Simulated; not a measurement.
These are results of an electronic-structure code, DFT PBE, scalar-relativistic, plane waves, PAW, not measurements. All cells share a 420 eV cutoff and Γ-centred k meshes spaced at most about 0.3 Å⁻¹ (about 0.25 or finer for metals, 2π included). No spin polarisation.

All energies are static (0 K, no zero-point motion).

Two relaxed structures of Al2P3:

A.

Space group R-3m:H (No. 166). a = 3.553 Å, b = 3.553 Å, c = 22.496 Å, α = 90.00°, β = 90.00°, γ = 120.00°
```
atom  site  symmetry       x       y       z
  Al    6c        3m  0.3333  0.6667  0.0634
   P    3a       -3m  0.0000  0.0000  0.0000
   P    6c        3m  0.0000  0.0000  0.1964
```

B.

Space group Pmmn:1 (No. 59). a = 3.418 Å, b = 6.387 Å, c = 7.907 Å, α = 90.00°, β = 90.00°, γ = 90.00°
| atom | site | symmetry | x | y | z |
| --- | --- | --- | --- | --- | --- |
| Al | 4e | m.. | 0.0000 | 0.7421 | 0.1937 |
| P | 2a | mm2 | 0.0000 | 0.0000 | 0.4164 |
| P | 2a | mm2 | 0.5000 | 0.5000 | 0.3139 |
| P | 2b | mm2 | 0.5000 | 0.0000 | 0.0615 |

**Question.** Which form is favoured at zero pressure, and by what margin per atom?

**Answer.** B is lower, by 57 meV/atom. A has the tetradymite type, space group R-3m (No. 166), 16.4 Å³/atom and no gap on its mesh; B has space group Pmmn (No. 59), 17.3 Å³/atom and no gap. Counting P atoms around Al (those within 1.25 times the shortest such distance or 1.15 times the sum of covalent radii, 1.27 where that leaves under three), A and B both have Al 6. A holds P–P nets (shortest 2.45 Å); B holds P–P pairs (shortest 2.13 Å). The lower one is the more open, so pressure narrows the difference. Origin: A, invented; B, invented, then shaken at random and relaxed again. The lowest form computed isn't among them: it has space group C2/m (No. 12), 16.8 Å³/atom and lies 18 meV/atom below the best shown.

In R-3m an odd number of electrons in the primitive cell allows no gap without spin; a larger cell or a magnetic state could open one. Cells relaxed within their symmetry can be saddle points. Some candidate types were left out of the draw beforehand, so a known form may be missing.
